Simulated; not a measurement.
Level of theory: DFT PBE, scalar-relativistic, plane waves, PAW. Cutoff 420 eV, Γ-centred meshes of about 0.25 Å⁻¹ or finer for metals and 0.3 Å⁻¹ for insulators (2π included), Gaussian smearing. Collinear spin where magnetic atoms keep a moment.

All energies are static (0 K, no zero-point motion).

Two forms of Ta4NiO11 were relaxed alike.

A. (ferromagnetic moments up to 0.6 μB)

```yaml
crystal:
  lattice:
    - [1.95495, -14.82973, 0.00000]
    - [1.95495, 14.82973, 0.00000]
    - [0.00000, 0.00000, 3.88590]
  atoms:
    - { symbol: Ta, position: [0.20437, 0.79563, 0.00000] }
    - { symbol: Ta, position: [0.92451, 0.07549, 0.00000] }
    - { symbol: Ta, position: [0.07549, 0.92451, 0.00000] }
    - { symbol: Ta, position: [0.79563, 0.20437, 0.00000] }
    - { symbol: Ni, position: [0.50000, 0.50000, 0.00000] }
    - { symbol: O, position: [0.13987, 0.86013, 0.00000] }
    - { symbol: O, position: [0.72107, 0.27893, 0.00000] }
    - { symbol: O, position: [0.43645, 0.56355, 0.00000] }
    - { symbol: O, position: [0.56355, 0.43645, 0.00000] }
    - { symbol: O, position: [0.00000, 0.00000, 0.00000] }
    - { symbol: O, position: [0.86013, 0.13987, 0.00000] }
    - { symbol: O, position: [0.27893, 0.72107, 0.00000] }
    - { symbol: O, position: [0.92790, 0.07210, 0.50000] }
    - { symbol: O, position: [0.07210, 0.92790, 0.50000] }
    - { symbol: O, position: [0.79436, 0.20564, 0.50000] }
    - { symbol: O, position: [0.20564, 0.79436, 0.50000] }
```

B. (ferromagnetic moments up to 1.5 μB)

```yaml
crystal:
  lattice:
    - [6.17146, 0.00000, 0.00000]
    - [-3.08573, 5.34464, 0.00000]
    - [0.00000, 0.00000, 6.21832]
  atoms:
    - { symbol: Ta, position: [0.02524, 0.69171, 0.00000] }
    - { symbol: Ta, position: [0.30829, 0.33353, 0.00000] }
    - { symbol: Ta, position: [0.66647, 0.97476, 0.00000] }
    - { symbol: Ta, position: [0.66667, 0.33333, 0.50000] }
    - { symbol: Ni, position: [0.00000, 0.00000, 0.50000] }
    - { symbol: O, position: [0.91532, 0.62663, 0.30970] }
    - { symbol: O, position: [0.91532, 0.62663, 0.69030] }
    - { symbol: O, position: [0.37337, 0.28869, 0.69030] }
    - { symbol: O, position: [0.37337, 0.28869, 0.30970] }
    - { symbol: O, position: [0.33333, 0.66667, 0.00000] }
    - { symbol: O, position: [0.71131, 0.08468, 0.30970] }
    - { symbol: O, position: [0.71131, 0.08468, 0.69030] }
    - { symbol: O, position: [0.00000, 0.00000, 0.00000] }
    - { symbol: O, position: [0.39484, 0.05192, 0.00000] }
    - { symbol: O, position: [0.65708, 0.60516, 0.00000] }
    - { symbol: O, position: [0.94808, 0.34292, 0.00000] }
```

**Question.** Which form is favoured at zero pressure, and by what margin per atom?

**Answer.** A is lower, by 0.31 eV/atom. A has space group Cmmm (No. 65), 14.1 Å³/atom and no gap on its mesh; B has space group P-6 (No. 174), 12.8 Å³/atom and a gap of 0.21 eV. Counting O atoms around Ni and Ta (those within 1.25 times the shortest such distance or 1.15 times the sum of covalent radii; a plus sign parts nearer from farther groups; the shortest distance is added where it is long for a bond; a slash parts the counts of unlike sites), A has Ta 5+1, Ni 4 and B has Ta 6/6+1, Ni 6 from 2.4 Å. The lower one is the more open, so pressure narrows the difference. Both come from trial cells of a structure search.

These runs have no spin–orbit coupling, which can matter for Ta. Kohn–Sham gaps at this level usually fall short of measured ones. No Hubbard U is applied to the open shell of Ni. The magnetic state reached may not be the lowest. Small gaps are read on the mesh alone, and bands can cross between its points. In such compounds a missing gap is often an artefact of a semilocal functional without U, since the open shell pins the Fermi level. Cells relaxed within their symmetry can be saddle points. Some candidate types were left out of the draw beforehand, so a known form may be missing.

Timing: of two of the runs behind this (PBE cell relaxation; inputs of 16 atoms), the shorter took 17 min of wall time and the longer 44 min, on one thread of Intel Xeon Platinum 8375C (Ice Lake). Launch command: `dft run input.yaml --threads 1 --pin off --max-ram 2816MiB --backend cpu --events-out ev --progress --plain --runs-dir out`. The hosts were shared with other jobs. The program was a development build.
